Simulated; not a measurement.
All numbers below come from DFT PBE, scalar-relativistic, plane waves, PAW, and for the lanthanide a 4f-in-core norm-conserving potential. All cells share a 690 eV cutoff and Γ-centred k meshes spaced about 0.3 Å⁻¹ or finer (0.25 for metals, 2π included). Collinear spin where magnetic atoms keep a moment.

Relaxed structures of HoCoN₂, with energies over the first row. Coordination counts N atoms around Co and Ho (those within 1.25 times the shortest such distance or 1.15 times the sum of covalent radii, 1.27 where that leaves under three).

```tsv
#	form	sites	V (Å³/atom)	coordination	ΔE (meV/atom)	moments
1	P4/mmm	Ho 1d; Co 1a; N 2f	11.4	Ho 8, Co 4	0	ferromagnetic moments up to 1.2 μB
2	P4/mmm	Ho 1b; Co 1c; N 1a, 1d	11.8	Ho 6, Co 6	382	ferromagnetic moments up to 1.9 μB
```

A further structure, relaxed alike (ferromagnetic moments up to 0.9 μB):

Space group I4mm (No. 107). a = 3.811 Å, b = 3.811 Å, c = 7.868 Å, α = 90.00°, β = 90.00°, γ = 90.00°
```json
{"atom": "Ho", "site": "2a", "symmetry": "4mm", "x": "0.5000", "y": "0.5000", "z": "0.3099"}
{"atom": "Co", "site": "2a", "symmetry": "4mm", "x": "0.0000", "y": "0.0000", "z": "0.1613"}
{"atom": "N", "site": "4b", "symmetry": "2mm.", "x": "0.5000", "y": "0.0000", "z": "0.1655"}
```

**Question.** Place it among the others.

**Answer.** It falls between rows 1 and 2, 335 meV/atom above row 1, with space group I4mm (No. 107) and 14.3 Å³/atom. Counting N atoms around Co and Ho, this cell has Ho 4, Co 4 and row 1 has Ho 8, Co 4. Ho is surrounded by 4 N at 2.22 Å, 1 Co at 2.76 Å and 4 Co at 2.94 Å; around Co lie 4 N at 1.91 Å, 1 Ho at 2.76 Å and 4 Ho at 2.94 Å; N has 2 Co at 1.91 Å and 2 Ho at 2.22 Å.

Another magnetic order may lie lower. Cells relaxed within their symmetry can be saddle points.

The lanthanide is trivalent by construction, without f bands, f moments or other valences.

Cost: 3 of the runs behind this (PBE cell relaxation; inputs of 4 atoms) took 3.5 to 15 min of wall time each, on one thread of Arm Neoverse V1. Launch command: `dft run input.yaml --threads 1 --pin off --max-ram 2816MiB --backend cpu --events-out ev --progress --plain --runs-dir out`. The hosts were shared, so the times are rough. The program was a development build.
